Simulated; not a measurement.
## How an unstable SbC2 structure lowers its energy

Method: DFT PBE, scalar-relativistic, plane waves, PAW. All cells share a 420 eV cutoff and Γ-centred k meshes spaced at most 0.3 Å⁻¹ (0.19 for metals, 2π included).

The start was the CaC2 type (I4/mmm, No. 139), relaxed within its symmetry. A cell of 6 atoms (2 times the primitive one) was then disturbed at random, relaxed without symmetry and relaxed once more on a fine mesh. The k mesh leaves about 4 meV/atom of noise in metals. Weakly bound directions are ill-defined at this level, which has no dispersion term. Spin–orbit coupling is left out.

Before:

```cif
data_structure
_symmetry_space_group_name_H-M 'I4/mmm'
_symmetry_Int_Tables_number 139
_cell_length_a 4.1865
_cell_length_b 4.1865
_cell_length_c 6.1455
_cell_angle_alpha 90.000
_cell_angle_beta 90.000
_cell_angle_gamma 90.000
_cell_volume 107.71
loop_
_atom_site_label
_atom_site_type_symbol
_atom_site_symmetry_multiplicity
_atom_site_Wyckoff_symbol
_atom_site_fract_x
_atom_site_fract_y
_atom_site_fract_z
_atom_site_occupancy
Sb1 Sb 2 a 0.00000 0.00000 0.00000 1
C1 C 4 e 0.50000 0.50000 0.10436 1
```

After:

```
Sb C
1.0
     2.78280   -2.73054    0.00000
     2.78280    2.73054    0.00000
    -1.29091    0.00000    5.35005
Sb C
2 4
Direct
  0.00000 0.50000 0.50000
  0.50000 0.00000 0.00000
  0.51604 0.87381 0.57143
  0.87381 0.51604 0.07143
  0.48396 0.12619 0.42857
  0.12619 0.48396 0.92857
```

Q: Is this a distortion of the same structure or a reconstruction, and what lowers the energy?

A: A reconstruction, from I4/mmm (No. 139) to C2/c (No. 15). Each C has on average 3 Sb contacts in place of 5, shorter on average (2.91 → 2.40 Å).

Q: What does it gain?

A: 483 meV/atom, with the volume going from 17.95 to 13.55 Å³/atom. Against the elements the energy goes from 1.78 to 1.29 eV/atom, so the compound stays hypothetical.

Cost: 4 runs of about 9.3 core-minutes in all, on Arm Neoverse V2 (shared hosts).